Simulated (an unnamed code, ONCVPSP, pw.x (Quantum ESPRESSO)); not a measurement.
## From atom to crystal: ONCV potential for tantalum

* Element: Ta (Z = 73)
* Generator: ONCVPSP 4.0.1.1 (patched build)
* Type: optimised norm-conserving Vanderbilt (ONCV)
* Functional: LDA (Perdew-Wang 92)
* Relativity: scalar-relativistic
* Frozen core: [Kr] 4d10 4f14
* Valence charge: 13
* Reference configuration: 5s2 5p6 5d3 6s0.5 (charge +1.5)
* Partial waves: 5s+6s: rc 2.05 bohr, ncon 4, nbas 8, qcut 4.6 1/bohr, 2 projectors; 5p: rc 2.10 bohr, ncon 4, nbas 8, qcut 5.6 1/bohr, 2 projectors, debl 2.7 Ha; 5d: rc 2.70 bohr, ncon 4, nbas 8, qcut 6.3 1/bohr, 2 projectors, debl 2 Ha
* Local potential: polynomial inside 1.30 bohr (lpopt 5, dvloc0 2 Ha)
* Core correction: polynomial model core, fcfact 0.6

Atomic tests: cutoffs needed: 12 Ha and 23 Ha (the cutoffs (Ha) at which the residual kinetic energy of the hardest occupied pseudo-wave falls to 1 and 0.1 mHa per electron); ghost test: no bound ghost flagged; GHOST(+) flagged for s at 88.5 eV; largest excitation error: -4.4 meV (all-electron minus pseudo) for 5s2 5p6 5d3 6s0, out of 4 test configurations.

Crystal test: fcc Ta in pw.x 7.5, no spin, 14³ k-points, Fermi–Dirac smearing 0.01 Ry, cutoffs 55/220 Ry. The reference is all-electron LAPW (unnamed code) with the same functional, mesh and smearing; V0 and B0 come from Birch–Murnaghan fits to the pressures at five volumes. Errors are pseudo minus all-electron; Δ is the rms difference of the E(V) curves that follow from these fits, minima aligned, over ±6 % about the mean V0. Mesh and smearing are coarse, so the numbers serve the comparison and aren't converged zero-temperature values; the lattice is a test structure that the element need not adopt.

```csv
V (Å³/atom),P all-electron (GPa),P pseudo (GPa)
16.944,10.56,7.76
17.390,4.48,1.97
17.836,-0.93,-3.19
18.282,-5.75,-7.79
18.728,-10.03,-11.89
```

All-electron: a0 = 4.141 Å (V0 = 17.76 Å³/atom), B0 = 207.3 GPa.

Pseudopotential: mean pressure error (GPa): -2.29; a0 (Å): 4.126; a0 error (%): -0.38; B0 error (%): -0.6; Δ (meV/atom): 9.2.

At the middle volume, how do free energy and pressure move when the wave cutoff is lowered (ecutrho kept at four times it)?

```
cutoff (Ry)  shift of F (meV/atom)  shift of P (GPa)
         25                  +21.9             -1.13
         33                   +3.1             -0.09
         44                   +1.8             +0.00
```

The run at the middle volume (104 k-points, 10 iterations) took about 35 s on one core of a shared host (Neoverse-N1, 64 threads, 124 GiB, load 60).
